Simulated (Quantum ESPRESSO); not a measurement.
# AlGaN2 (P3m1) in Quantum ESPRESSO: phonons with LDA

Aim: the phonons of AlGaN2 with LDA.

Everything below comes from runs of Quantum ESPRESSO 7.5. Logs are shortened: lines on timing, memory, paths and dates and some standing lists are left out, and cuts for length are marked.

**1. Starting point**

The structure is trigonal, space group P3m1 (No. 156). Conventional cell: a = 3.135 Å, b = 3.135 Å, c = 5.065 Å, α = 90.00°, β = 90.00°, γ = 120.00°. Al (site symmetry 3m) has 4 N at 1.91 to 1.92 Å as nearest neighbours. Ga (site symmetry 3m) is surrounded by 4 N at 1.91 to 1.92 Å. Around N (site symmetry 3m) lie 3 Ga at 1.91 Å and 1 Al at 1.92 Å. N (site symmetry 3m) is surrounded by 3 Al at 1.91 Å and 1 Ga at 1.92 Å.

The cell was built by a generator and needn't be a form met in nature.

**2. Phonons, LDA**

pw.in reads:

```
&CONTROL
  calculation = 'scf'
  prefix = 'pwscf'
  outdir = './tmp'
  pseudo_dir = './pseudo'
  tprnfor = .true.
  tstress = .true.
  disk_io = 'low'
/
&SYSTEM
  ibrav = 0
  celldm(1) = 8
  nat = 8
  ntyp = 3
  ecutwfc = 84
  nbnd = 36
  occupations = 'smearing'
  smearing = 'fd'
  degauss = 0.00367493
/
&ELECTRONS
  conv_thr = 1.6d-09
  electron_maxstep = 120
  mixing_beta = 0.5
/
ATOMIC_SPECIES
Al    26.9815 Al.upf
Ga    69.7230 Ga.upf
N     14.0070 N.upf
CELL_PARAMETERS alat
  0.7405364250877   0.0000000000000   0.0000000000000
  0.0000000000000   1.2826467131006   0.0000000000000
  0.0000000000000   0.0000000000000   1.1964328526537
ATOMIC_POSITIONS crystal
Al     0.0000000000    0.0000000000    0.0000000000
Al     0.5000000000    0.5000000000    0.0000000000
Ga     0.0000000000    0.6666666667    0.5000000000
Ga     0.5000000000    0.1666666667    0.5000000000
N      0.0000000000    0.0000000000    0.3785000000
N      0.5000000000    0.5000000000    0.3785000000
N      0.0000000000    0.6666666667    0.8785000000
N      0.5000000000    0.1666666667    0.8785000000
K_POINTS automatic
6 4 4 0 0 0
```

relax.in reads:

```
&CONTROL
  calculation = 'vc-relax'
  prefix = 'pwscf'
  outdir = './tmp'
  pseudo_dir = './pseudo'
  tprnfor = .true.
  tstress = .true.
  disk_io = 'low'
  nstep = 40
  forc_conv_thr = 0.0001
  etot_conv_thr = 1d-06
/
&SYSTEM
  ibrav = 0
  celldm(1) = 8
  nat = 8
  ntyp = 3
  ecutwfc = 84
  nbnd = 36
  occupations = 'smearing'
  smearing = 'fd'
  degauss = 0.00367493
/
&ELECTRONS
  conv_thr = 1.6d-09
  electron_maxstep = 120
  mixing_beta = 0.5
/
&IONS
  ion_dynamics = 'bfgs'
/
&CELL
  cell_dynamics = 'bfgs'
  press = 0
  press_conv_thr = 0.2
/
ATOMIC_SPECIES
Al    26.9815 Al.upf
Ga    69.7230 Ga.upf
N     14.0070 N.upf
CELL_PARAMETERS alat
  0.7405364250877   0.0000000000000   0.0000000000000
  0.0000000000000   1.2826467131006   0.0000000000000
  0.0000000000000   0.0000000000000   1.1964328526537
ATOMIC_POSITIONS crystal
Al     0.0000000000    0.0000000000    0.0000000000
Al     0.5000000000    0.5000000000    0.0000000000
Ga     0.0000000000    0.6666666667    0.5000000000
Ga     0.5000000000    0.1666666667    0.5000000000
N      0.0000000000    0.0000000000    0.3785000000
N      0.5000000000    0.5000000000    0.3785000000
N      0.0000000000    0.6666666667    0.8785000000
N      0.5000000000    0.1666666667    0.8785000000
K_POINTS automatic
6 4 4 0 0 0
```

scf2.in reads:

```
&CONTROL
  calculation = 'scf'
  prefix = 'pwscf'
  outdir = './tmp'
  pseudo_dir = './pseudo'
  tprnfor = .true.
  tstress = .true.
  disk_io = 'low'
/
&SYSTEM
  ibrav = 0
  celldm(1) = 8
  nat = 8
  ntyp = 3
  ecutwfc = 84
  nbnd = 36
  occupations = 'fixed'
/
&ELECTRONS
  conv_thr = 1d-13
  electron_maxstep = 120
  mixing_beta = 0.5
  startingpot = 'file'
  startingwfc = 'file'
/
ATOMIC_SPECIES
Al    26.9815 Al.upf
Ga    69.7230 Ga.upf
N     14.0070 N.upf
CELL_PARAMETERS alat
  0.7358548249565   0.0000000000000   0.0000000000000
  0.0000000000000   1.2743548468135   0.0000094218674
  0.0000000000000   0.0000087844391   1.1923476333161
ATOMIC_POSITIONS crystal
Al     0.0000000000    0.0000063406   -0.0011070906
Al     0.5000000000    0.5000063406   -0.0011070906
Ga     0.0000000000    0.6666623672    0.5011804602
Ga     0.5000000000    0.1666623671    0.5011804602
N      0.0000000000    0.0000168036    0.3712201740
N      0.5000000000    0.5000168036    0.3712201740
N      0.0000000000    0.6666478221    0.8857064565
N      0.5000000000    0.1666478220    0.8857064565
K_POINTS automatic
6 4 4 0 0 0
```

ph.in reads:

```
phonons of AlGaN2
&INPUTPH
  prefix = 'pwscf'
  outdir = './tmp'
  tr2_ph = 1d-18
  fildyn = 'dyn'
  niter_ph = 90
  alpha_mix(1) = 0.7
  epsil = .true.
/
0.0000000000 0.0000000000 0.0000000000
```

dynmat.in reads:

```
&INPUT
  fildyn = 'dyn'
  asr = 'crystal'
  lperm = .true.
  filout = 'dynmat.disp'
  fileig = 'dynmat.eig'
/
```

dynmat_lo.in reads:

```
&INPUT
  fildyn = 'dyn'
  asr = 'crystal'
  filout = 'dynmat_lo.disp'
  fileig = 'dynmat_lo.eig'
  q(1) = 0
  q(2) = 0
  q(3) = 1
/
```

Potentials or basis: PseudoDojo 0.4.1 SR LDA standard.

The run is started by

```
OMP_NUM_THREADS=1 mpirun -n 4 pw.x -nk 2 -in pw.in > pw.out
OMP_NUM_THREADS=1 mpirun -n 4 pw.x -nk 2 -in relax.in > relax.out
OMP_NUM_THREADS=1 mpirun -n 4 pw.x -nk 2 -in scf2.in > scf2.out
OMP_NUM_THREADS=1 mpirun -n 4 ph.x -nk 2 -in ph.in > ph.out
OMP_NUM_THREADS=1 mpirun -n 1 dynmat.x -in dynmat.in > dynmat.out
OMP_NUM_THREADS=1 mpirun -n 1 dynmat.x -in dynmat_lo.in > dynmat_lo.out
```

pw.out:

```text
This program is part of the open-source Quantum ESPRESSO suite
     for quantum simulation of materials; please cite
         "P. Giannozzi et al., J. Phys.:Condens. Matter 21 395502 (2009);
         "P. Giannozzi et al., J. Phys.:Condens. Matter 29 465901 (2017);
         "P. Giannozzi et al., J. Chem. Phys. 152 154105 (2020);
     in publications or presentations arising from this work. More details at

     Found identity + ( -0.5000 -0.5000  0.0000) symmetry
     This is a supercell, fractional translations are disabled
     Message from routine setup:
     using ibrav=0 with symmetry is DISCOURAGED, use correct ibrav instead

     K-points division:     npool     =       2
     Subspace diagonalization in iterative solution of the eigenvalue problem:
     a serial algorithm will be used

     --------------------
     sticks:   dense  smooth     PW     G-vecs:    dense   smooth      PW
     Min         814     814    239                30264    30264    4710
     Max         815     815    240                30267    30267    4711
     Sum        1629    1629    479                60531    60531    9421

     Using Slab Decomposition

     bravais-lattice index     =            0
     lattice parameter (alat)  =       8.0000  a.u.
     unit-cell volume          =     581.8510 (a.u.)^3
     number of atoms/cell      =            8
     number of atomic types    =            3
     number of electrons       =        52.00
     number of Kohn-Sham states=           36
     kinetic-energy cutoff     =      84.0000  Ry
     charge density cutoff     =     336.0000  Ry
     scf convergence threshold =      1.6E-09
     mixing beta               =       0.5000
     number of iterations used =            8  plain     mixing
     Exchange-correlation= SLA  PW   NOGX NOGC
                           (   1   4   0   0   0   0   0)

     celldm(1)=   8.000000  celldm(2)=   0.000000  celldm(3)=   0.000000
     celldm(4)=   0.000000  celldm(5)=   0.000000  celldm(6)=   0.000000

     crystal axes: (cart. coord. in units of alat)
               a(1) = (   0.740536   0.000000   0.000000 )
               a(2) = (   0.000000   1.282647   0.000000 )
               a(3) = (   0.000000   0.000000   1.196433 )

     reciprocal axes: (cart. coord. in units 2 pi/alat)
               b(1) = (  1.350372  0.000000  0.000000 )
               b(2) = (  0.000000  0.779638  0.000000 )
               b(3) = (  0.000000  0.000000  0.835818 )

     PseudoPot. # 1 for Al read from file:
     Al.upf
     Pseudo is Norm-conserving + core correction, Zval =  3.0
     Generated using ONCVPSP code by D. R. Hamann
     Using radial grid of 1854 points,  6 beta functions with:
                l(1) =   0
                l(2) =   0
                l(3) =   1
                l(4) =   1
                l(5) =   2
                l(6) =   2

     PseudoPot. # 2 for Ga read from file:
     Ga.upf
     Pseudo is Norm-conserving + core correction, Zval = 13.0
     Generated using ONCVPSP code by D. R. Hamann
     Using radial grid of 1858 points,  6 beta functions with:
                l(1) =   0
                l(2) =   0
                l(3) =   1
                l(4) =   1
                l(5) =   2
                l(6) =   2

     PseudoPot. # 3 for N  read from file:
     N.upf
     Pseudo is Norm-conserving + core correction, Zval =  5.0
     Generated using ONCVPSP code by D. R. Hamann
     Using radial grid of 1058 points,  4 beta functions with:
                l(1) =   0
                l(2) =   0
                l(3) =   1
                l(4) =   1

     atomic species   valence    mass     pseudopotential
     Al                3.00    26.98150     Al( 1.00)
     Ga               13.00    69.72300     Ga( 1.00)
     N                 5.00    14.00700     N ( 1.00)

      2 Sym. Ops. (no inversion) found

   Cartesian axes

     site n.     atom                  positions (alat units)
         1        Al     tau(   1) = (   0.0000000   0.0000000   0.0000000  )
         2        Al     tau(   2) = (   0.3702682   0.6413234   0.0000000  )
         3        Ga     tau(   3) = (   0.0000000   0.8550978   0.5982164  )
         4        Ga     tau(   4) = (   0.3702682   0.2137745   0.5982164  )
         5        N      tau(   5) = (   0.0000000   0.0000000   0.4528498  )
         6        N      tau(   6) = (   0.3702682   0.6413234   0.4528498  )
         7        N      tau(   7) = (   0.0000000   0.8550978   1.0510663  )
         8        N      tau(   8) = (   0.3702682   0.2137745   1.0510663  )

     number of k points=    40  Fermi-Dirac smearing, width (Ry)=  0.0037
                       cart. coord. in units 2pi/alat
        k(    1) = (   0.0000000   0.0000000   0.0000000), wk =   0.0208333
        k(    2) = (   0.0000000   0.0000000   0.2089545), wk =   0.0416667
        k(    3) = (   0.0000000   0.0000000  -0.4179090), wk =   0.0208333
[... 40 lines left out ...]
     Davidson diagonalization with overlap
     ethr =  3.25E-05,  avg # of iterations =  9.1

     total energy              =    -398.46428384 Ry
     estimated scf accuracy    <       0.00802265 Ry

     iteration #  5     ecut=    84.00 Ry     beta= 0.50
     Davidson diagonalization with overlap
     ethr =  1.54E-05,  avg # of iterations =  1.9

     total energy              =    -398.46432415 Ry
     estimated scf accuracy    <       0.00131125 Ry

     iteration #  6     ecut=    84.00 Ry     beta= 0.50
     Davidson diagonalization with overlap
     c_bands:  1 eigenvalues not converged
     ethr =  2.52E-06,  avg # of iterations =  6.3

     total energy              =    -398.46452359 Ry
     estimated scf accuracy    <       0.00003949 Ry

     iteration #  7     ecut=    84.00 Ry     beta= 0.50
     Davidson diagonalization with overlap
     ethr =  7.59E-08,  avg # of iterations =  3.3

     total energy              =    -398.46453679 Ry
     estimated scf accuracy    <       0.00000130 Ry
[... 19 lines left out ...]
     total energy              =    -398.46453725 Ry
     estimated scf accuracy    <          2.7E-09 Ry

     iteration # 11     ecut=    84.00 Ry     beta= 0.50
     Davidson diagonalization with overlap
     ethr =  5.24E-12,  avg # of iterations =  2.0

     End of self-consistent calculation

          k = 0.0000 0.0000 0.0000 (  7555 PWs)   bands (ev):

    -6.7735  -5.8152  -5.5623  -5.0639  -4.4791  -4.4791  -4.3477  -4.3086
    -4.1769  -4.1768  -4.1255  -3.3699  -3.1532  -2.6016   2.1690   2.6169
     4.2033   4.9502   6.3513   6.7662   7.8122   7.8124   7.9953   8.8243
     8.8496   8.8499  11.9166  14.0192  14.3942  14.7296  15.8452  18.5244
    18.6490  19.3344  19.3345  19.7526

          k = 0.0000 0.0000 0.2090 (  7568 PWs)   bands (ev):
[... 249 lines left out ...]
    -5.7857  -5.7857  -4.9339  -4.9339  -4.3475  -4.3475  -4.3127  -4.3127
    -4.1550  -4.1550  -3.4527  -3.4527  -2.6832  -2.6832   2.4088   2.4089
     3.4152   3.4152   6.1296   6.1296   6.3523   6.3523   7.3707   7.3707
     7.5826   7.5826  13.9854  13.9854  14.6608  14.6608  17.1451  17.1451
    17.9029  17.9029  18.6154  18.6154

          k =-0.6752-0.3898 0.0000 (  7532 PWs)   bands (ev):

    -5.8152  -5.8152  -5.0639  -5.0639  -4.3476  -4.3476  -4.3087  -4.3087
    -4.1256  -4.1256  -3.3699  -3.3699  -2.6016  -2.6016   2.6170   2.6170
     4.2034   4.2034   4.9502   4.9502   6.3511   6.3511   6.7662   6.7662
     7.9952   7.9952  14.0192  14.0192  14.7297  14.7297  15.8453  15.8453
    18.5245  18.5245  19.4441  19.7518

          k =-0.6752-0.3898 0.2090 (  7568 PWs)   bands (ev):

    -5.8034  -5.8034  -5.0015  -5.0015  -4.3528  -4.3528  -4.3097  -4.3097
    -4.1258  -4.1258  -3.3920  -3.3920  -2.6391  -2.6391   2.2746   2.2746
     3.6193   3.6193   5.8304   5.8304   6.5423   6.5423   7.3525   7.3525
     7.7257   7.7257  13.4224  13.4224  14.4230  14.4230  16.9652  16.9652
    17.7194  17.7194  19.7583  19.7583

          k =-0.6752-0.3898-0.4179 (  7584 PWs)   bands (ev):

    -5.7924  -5.7924  -4.9311  -4.9311  -4.3576  -4.3576  -4.3107  -4.3107
    -4.1261  -4.1261  -3.4230  -3.4230  -2.6789  -2.6789   2.0867   2.0867
     3.1487   3.1487   6.9079   6.9079   6.9313   6.9313   7.2848   7.2848
     7.4395   7.4395  13.3672  13.3672  13.9990  13.9990  16.8177  16.8177
    17.7663  17.7663  19.2884  19.2884

          k = 0.0000 0.1949-0.2090 (  7578 PWs)   bands (ev):

    -6.4389  -5.8569  -5.5385  -5.1049  -4.4473  -4.4407  -4.3437  -4.3226
    -4.2067  -4.1787  -4.1469  -3.7675  -3.4830  -2.7624   2.8271   3.2789
     4.2419   5.4548   6.7144   6.8886   7.2258   7.6322   7.7042   7.8666
     8.3804   8.5482  13.5020  14.0114  14.5096  15.2707  17.0250  17.3295
    17.5287  18.5608  19.5205  19.6042
[... 19 lines left out ...]
    -5.7952  -5.7952  -5.0054  -5.0054  -4.3455  -4.3455  -4.3117  -4.3117
    -4.1548  -4.1548  -3.4614  -3.4614  -2.5741  -2.5741   2.5579   2.5579
     3.8788   3.8788   5.5119   5.5120   6.2512   6.2512   7.0200   7.0200
     7.5697   7.5697  14.1214  14.1214  15.1435  15.1435  17.0052  17.0052
    17.5188  17.5188  18.8788  18.8790

     the Fermi energy is     9.9898 ev

!    total energy              =    -398.46453725 Ry
     estimated scf accuracy    <          1.6E-10 Ry
     smearing contrib. (-TS)   =      -0.00000000 Ry
     internal energy E=F+TS    =    -398.46453725 Ry

     The total energy is F=E-TS. E is the sum of the following terms:
     one-electron contribution =    -166.37350380 Ry
     hartree contribution      =     126.93485498 Ry
     xc contribution           =    -111.73878301 Ry
     ewald contribution        =    -247.28710543 Ry

     convergence has been achieved in  11 iterations

     Forces acting on atoms (cartesian axes, Ry/au):

     atom    1 type  1   force =     0.00000000    0.00001960   -0.00584707
     atom    2 type  1   force =     0.00000000    0.00001982   -0.00584715
     atom    3 type  2   force =     0.00000000   -0.00000026    0.00331525
     atom    4 type  2   force =     0.00000000    0.00001052    0.00331617
     atom    5 type  3   force =     0.00000000    0.00000921   -0.03464730
     atom    6 type  3   force =     0.00000000    0.00000888   -0.03464714
     atom    7 type  3   force =     0.00000000   -0.00003398    0.03717870
     atom    8 type  3   force =     0.00000000   -0.00003379    0.03717855

     Total force =     0.072496     Total SCF correction =     0.000040

     Computing stress (Cartesian axis) and pressure

          total   stress  (Ry/bohr**3)                   (kbar)     P=      -29.68
  -0.00022147   0.00000000   0.00000000          -32.58        0.00        0.00
   0.00000000  -0.00022367   0.00000012            0.00      -32.90        0.02
   0.00000000   0.00000012  -0.00016019            0.00        0.02      -23.56

=------------------------------------------------------------------------------=
   JOB DONE.
=------------------------------------------------------------------------------=
```

Run time: 52 min. Hardware: 4 MPI ranks of Intel Xeon 6975P-C (Granite Rapids), shared host; peak memory 0.48 GiB.

What came out:

- Free energy: -5421.4694 eV
- Relaxed volume: 10.60 Å³/atom
- Relaxed cell: a = 3.115 Å, b = 5.395 Å, c = 5.048 Å, α = 90.00°, β = 90.00°, γ = 90.00°
- Space group after relaxing (to 0.05 Å): P3m1 (No. 156)
- Pressure after relaxing: 0.0 GPa
- Band gap on the k mesh: 3.15 eV
- Electronic dielectric tensor (diagonal): 5.03, 4.97, 5.11
- Born charges (mean of the diagonal): Al +2.60; Ga +2.59; N -2.67, -2.54 e
- Highest phonon frequency at Γ, LO-TO splitting left out: 728 cm⁻¹
- Static dielectric tensor (diagonal): 8.91, 8.81, 9.88

The path:
| step | energy change (eV) | largest force (eV/Å) | pressure (GPa) | volume (Å³) |
| --- | --- | --- | --- | --- |
| 1 | 0.0000 | 0.9559 | -2.97 | 86.22 |
| 2 | -0.0665 | 0.4707 | -0.11 | 84.92 |
| 3 | -0.0831 | 0.0226 | 0.30 | 84.71 |
| 4 | -0.0833 | 0.0121 | 0.02 | 84.82 |
| 5 | -0.0833 | 0.0057 | -0.01 | 84.83 |
| 6 | -0.0833 | 0.0033 | -0.01 | 84.84 |
| 7 | -0.0833 | 0.0015 | 0.00 | 84.83 |

Final structure:
```
Al Ga N
1.0
     3.11518    0.00000    0.00000
     0.00000    5.39488    0.00004
     0.00000    0.00004    5.04771
Al Ga N
2 2 4
Direct
  0.00000 0.00001 0.99889
  0.50000 0.50001 0.99889
  0.00000 0.66666 0.50118
  0.50000 0.16666 0.50118
  0.00000 0.00002 0.37122
  0.50000 0.50002 0.37122
  0.00000 0.66665 0.88571
  0.50000 0.16665 0.88571
```

Phonon frequencies in cm⁻¹ (negative: imaginary):
| q point | frequencies |
| --- | --- |
| (0.000, 0.000, 0.000) | 1 1 1 155 186 186 205 292 302 375 426 504 580 581 608 611 618 656 657 659 669 710 720 728 |

Electronic dielectric tensor:
```
5.03 0.00 0.00
0.00 4.97 0.00
0.00 0.00 5.11
```

Born effective charge tensors (e):
atom 1, Al
```
2.49 0.00 0.00
0.00 2.50 0.00
0.00 0.00 2.82
```
atom 2, Al
```
2.49 0.00 0.00
0.00 2.50 0.00
0.00 0.00 2.82
```
atom 3, Ga
```
2.61 0.00 0.00
0.00 2.61 0.00
0.00 0.00 2.56
```
atom 4, Ga
```
2.61 0.00 0.00
0.00 2.61 0.00
0.00 0.00 2.56
```
atom 5, N
```
-2.69  0.00  0.00
 0.00 -2.66  0.00
 0.00  0.00 -2.64
```
atom 6, N
```
-2.69  0.00  0.00
 0.00 -2.66  0.00
 0.00  0.00 -2.64
```
atom 7, N
```
-2.45  0.00  0.00
 0.00 -2.44  0.00
 0.00  0.00 -2.74
```
atom 8, N
```
-2.45  0.00  0.00
 0.00 -2.44  0.00
 0.00  0.00 -2.74
```

Optical modes at Γ, degenerate ones joined, polar ones without the macroscopic field:
```
cm⁻¹  components  symmetry     active in  IR intensity, summed ((D/Å)²/amu)
 155           1       A''  IR and Raman                               0.00
 186           1        A'  IR and Raman                               0.03
 186           1       A''  IR and Raman                               0.03
 205           1        A'  IR and Raman                               0.00
 292           1       A''  IR and Raman                               0.00
 302           1        A'  IR and Raman                               0.00
 375           1        A'  IR and Raman                               0.00
 426           1        A'  IR and Raman                               4.76
 504           1        A'  IR and Raman                               0.00
 580           1        A'  IR and Raman                              26.68
 580           1       A''  IR and Raman                              27.02
 608           1        A'  IR and Raman                              59.06
 611           1       A''  IR and Raman                               0.00
 618           1        A'  IR and Raman                               0.00
 656           1        A'  IR and Raman                              31.43
 657           1       A''  IR and Raman                              31.51
 659           1       A''  IR and Raman                               0.00
 669           1        A'  IR and Raman                               0.00
 710           1        A'  IR and Raman                               0.00
 720           1        A'  IR and Raman                               1.82
 728           1        A'  IR and Raman                               0.00
```

Zone-centre frequencies without and with the macroscopic field along z (cm⁻¹):
|  | optical modes in rising order |
| --- | --- |
| without | 155 186 186 205 292 302 375 426 504 580 580 608 611 618 656 657 659 669 710 720 728 |
| with the field | 155 186 186 205 292 302 375 436 504 580 580 611 618 656 657 659 669 710 714 728 831 |

Static dielectric tensor, electrons and zone-centre modes:
```
8.91 0.00 0.00
0.00 8.81 0.00
0.00 0.00 9.88
```

Caveat: the mesh is thin for the dielectric tensor, Born charges and intensities, which usually come out too large; on a mesh that holds Γ this program's dielectric tensor can be off by some percent beyond the error of the mesh.
